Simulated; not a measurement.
Computed properties of CdTe

```xyz
4
Lattice="4.6758 0.0000 0.0000 -2.3379 4.0494 0.0000 0.0000 0.0000 7.6687" Properties=species:S:1:pos:R:3 pbc="T T T"
Cd    0.0000    2.6996    0.0057
Cd    2.3379    1.3498    3.8400
Te    0.0000    2.6996    2.8778
Te    2.3379    1.3498    6.7121
```

Atom numbers follow the list: Cd1, Cd2, Te3, Te4.

The structure comes from a relaxation in the same program, started in the wurtzite type, and has space group P6_3mc. Whether it is a known phase or the ground state wasn't checked.

No spin–orbit coupling, which matters for the heavy atoms here.

All numbers are computed: DFT, PBE, all-electron LAPW, scalar-relativistic; DFT, PBE, PAW with the program's default frozen-core files, scalar-relativistic; DFT, PBE, all-electron PAW with datasets made for the crystal, scalar-relativistic.

For LAPW: a Γ-centred 10×10×6 k mesh, Fermi–Dirac smearing of 0.05 eV, basis error target 1 meV/atom, no spin polarisation. PAW takes a cutoff of 420 eV at this cell. The crystal-made all-electron datasets (AE datasets) take a cutoff of 240 eV at this cell. The runs share mesh, smearing and spin set-up. Values come from LAPW unless marked.

Spin–orbit coupling is left out, which moves gradients at and beside heavy atoms by some per cent and at worst by a factor of two.

- Band gap: 0.61 eV, direct at Γ
- Pressure at this cell: -0.02 GPa
- Volume per atom: 245.0 bohr³

Task: Predict this quantity. Bader charges (from the PAW run).

Result: Cd1 +0.53, Te3 -0.53 e.

Task: Predict this quantity. Field gradients Vzz (crystal-made datasets).

Result: Cd1 0.11 (η = 0.00), Te3 0.69 (η = 0.00) in 10²¹ V/m².

Task: Give the computed value. Löwdin charges (with 0.41 e of the cell spilling out of the atomic basis, so their sizes and signs hang on that basis).

Result: Cd1 1.13, Te3 -0.93 e.

Run times: 3 timed runs behind this (inputs of 4 atoms) took 36 to 84 s of wall time each, on one thread (processor not recorded). Launch command: `dft run input.yaml --threads 1 --pin off --max-ram 3072MiB --backend cpu --events-out ev --progress --plain --runs-dir out`. The program was a development build.
